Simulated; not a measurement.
## How the vibrations of Ga$_{2}$SbN change with volume

Computed with DFT PBEsol, scalar-relativistic, plane waves, PAW. Cutoff 420 eV, 12×12×6 k-points (Γ-centred), Fermi-Dirac smearing of 0.15 eV. No spin polarisation. Phonons by linear response, acoustic sum rule imposed.

Equilibrium structure at this level:
Space group P3m1 (No. 156). a = 3.150 Å, b = 3.150 Å, c = 8.626 Å, α = 90.00°, β = 90.00°, γ = 120.00°
```json
{"atom": "Ga", "site": "1b", "symmetry": "3m.", "x": "0.3333", "y": "0.6667", "z": "0.1474"}
{"atom": "Ga", "site": "1c", "symmetry": "3m.", "x": "0.6667", "y": "0.3333", "z": "0.4549"}
{"atom": "Sb", "site": "1c", "symmetry": "3m.", "x": "0.6667", "y": "0.3333", "z": "0.7695"}
{"atom": "N", "site": "1b", "symmetry": "3m.", "x": "0.3333", "y": "0.6667", "z": "0.3781"}
```

The cell was built by swapping an element in a database structure (itself possibly hypothetical) and relaxing; it need not be the stable form of this composition. In a metal, frequencies depend on the k mesh and the smearing, soft modes most. The crystal is built of layers and no dispersion correction was added, so the binding between them is poorly described, and with it their spacing and whatever depends on it.

Cells at 0.98 and 1.02 times the equilibrium volume were relaxed in shape and atoms as far as symmetry leaves them free; γ = −d ln ν / d ln V, modes matched by rank.

(1) Give the optical frequencies at Γ (cm⁻¹) at the three volumes and the mode Grüneisen parameters.

(2) What pressures hold the two strained cells, and what bulk modulus follows?

Answers

(1)
```tsv
0.98 V	V	1.02 V	γ	degeneracy
40	41	41	-0.80	2
80	80	81	-0.17	2
130	127	125	0.86	1
250	248	247	0.33	1
495	494	495	0.03	1
554	548	543	0.54	2
```

(2) 1.00 GPa at 0.98 V and -0.76 GPa at 1.02 V, so B = −dP/d ln V ≈ 44 GPa.

Wall time of the runs, where recorded: PBEsol fixed-volume relaxation (2 runs, 4 atoms), 45 to 49 s each on 2 threads of Intel Xeon 6975P-C (Granite Rapids); PBEsol phonon run (3 runs), 2.2 min each on 2 threads of Intel Xeon 6975P-C (Granite Rapids); PBEsol cell relaxation (4 atoms), 6 min on 2 threads of Intel Xeon Platinum 8259CL (Skylake/Cascade Lake). The times give a sense of scale, and aren't a controlled comparison. The hosts were shared, and the program was a development build.
